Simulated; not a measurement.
Level of theory: DFT PBE, scalar-relativistic, plane waves, PAW. Settings: cutoff 420 eV, Γ-centred meshes spaced at most about 0.3 Å⁻¹, and about 0.25 Å⁻¹ or finer for metals (2π included), Gaussian smearing. No spin polarisation in the final relaxations.

These are static total energies at zero pressure. All come from trial cells, and lower structures may exist.

**Question.** These unrelaxed guesses for GeSb3O2 are each relaxed within their symmetry. Order them by the energy at which they end, lowest first.
A.

```cif
data_structure
_symmetry_space_group_name_H-M 'P-4m2'
_symmetry_Int_Tables_number 115
_cell_length_a 3.8501
_cell_length_b 3.8501
_cell_length_c 8.4979
_cell_angle_alpha 90.000
_cell_angle_beta 90.000
_cell_angle_gamma 90.000
_cell_volume 125.97
loop_
_atom_site_label
_atom_site_type_symbol
_atom_site_symmetry_multiplicity
_atom_site_Wyckoff_symbol
_atom_site_fract_x
_atom_site_fract_y
_atom_site_fract_z
_atom_site_occupancy
Ge1 Ge 1 a 0.00000 0.00000 0.00000 1
Sb1 Sb 1 b 0.50000 0.50000 0.00000 1
Sb2 Sb 2 g 0.00000 0.50000 0.38350 1
O1 O 2 g 0.00000 0.50000 0.73650 1
```

B.

```cif
data_structure
_symmetry_space_group_name_H-M 'P4mm'
_symmetry_Int_Tables_number 99
_cell_length_a 3.5372
_cell_length_b 3.5372
_cell_length_c 12.3477
_cell_angle_alpha 90.000
_cell_angle_beta 90.000
_cell_angle_gamma 90.000
_cell_volume 154.49
loop_
_atom_site_label
_atom_site_type_symbol
_atom_site_symmetry_multiplicity
_atom_site_Wyckoff_symbol
_atom_site_fract_x
_atom_site_fract_y
_atom_site_fract_z
_atom_site_occupancy
Ge1 Ge 1 b 0.50000 0.50000 0.15158 1
Sb1 Sb 1 a 0.00000 0.00000 0.65145 1
Sb2 Sb 1 a 0.00000 0.00000 0.32937 1
Sb3 Sb 1 b 0.50000 0.50000 0.85221 1
O1 O 1 a 0.00000 0.00000 0.02411 1
O2 O 1 b 0.50000 0.50000 0.49128 1
```

C.

```cif
data_structure
_symmetry_space_group_name_H-M 'P4/mmm'
_symmetry_Int_Tables_number 123
_cell_length_a 4.2586
_cell_length_b 4.2586
_cell_length_c 8.2817
_cell_angle_alpha 90.000
_cell_angle_beta 90.000
_cell_angle_gamma 90.000
_cell_volume 150.20
loop_
_atom_site_label
_atom_site_type_symbol
_atom_site_symmetry_multiplicity
_atom_site_Wyckoff_symbol
_atom_site_fract_x
_atom_site_fract_y
_atom_site_fract_z
_atom_site_occupancy
Ge1 Ge 1 b 0.00000 0.00000 0.50000 1
Sb1 Sb 2 h 0.50000 0.50000 0.29453 1
Sb2 Sb 1 c 0.50000 0.50000 0.00000 1
O1 O 1 d 0.50000 0.50000 0.50000 1
O2 O 1 a 0.00000 0.00000 0.00000 1
```

D.

```cif
data_structure
_symmetry_space_group_name_H-M 'P-3m1'
_symmetry_Int_Tables_number 164
_cell_length_a 5.7798
_cell_length_b 5.7798
_cell_length_c 4.9229
_cell_angle_alpha 90.000
_cell_angle_beta 90.000
_cell_angle_gamma 120.000
_cell_volume 142.42
loop_
_atom_site_label
_atom_site_type_symbol
_atom_site_symmetry_multiplicity
_atom_site_Wyckoff_symbol
_atom_site_fract_x
_atom_site_fract_y
_atom_site_fract_z
_atom_site_occupancy
Ge1 Ge 1 b 0.00000 0.00000 0.50000 1
Sb1 Sb 3 e 0.00000 0.50000 0.00000 1
O1 O 2 d 0.33333 0.66667 0.68368 1
```

**Answer.** B (ends in P4mm, 0 meV/atom), C (ends in P4/mmm, 20 meV/atom), A (ends in P-4m2, 134 meV/atom), D (ends in P-3m1, 0.32 eV/atom).

Weakly bound directions are ill-defined at this level, which has no dispersion term (P4mm, P4/mmm), and this can change margins and order among such cells. Spin–orbit coupling, which can matter for Sb, is left out. In P4mm, P4/mmm, P-4m2, P-3m1 an odd number of electrons in the primitive cell allows no gap without spin; a larger cell or a magnetic state could open one. Cells relaxed within their symmetry can be saddle points. Some structure types and database cells were kept out of the candidates from the start, so a known form may be missing.

Timing: 4 of the runs behind this (PBE cell relaxation; inputs of 6 atoms) took 1.9 to 10 min of wall time each, on one thread of Intel Xeon at 2.7 GHz. Launch command: `dft run input.yaml --threads 1 --pin off --max-ram 2560MiB --backend cpu --events-out ev --progress --plain --runs-dir out`. The hosts were shared with other jobs. The program was a development build.
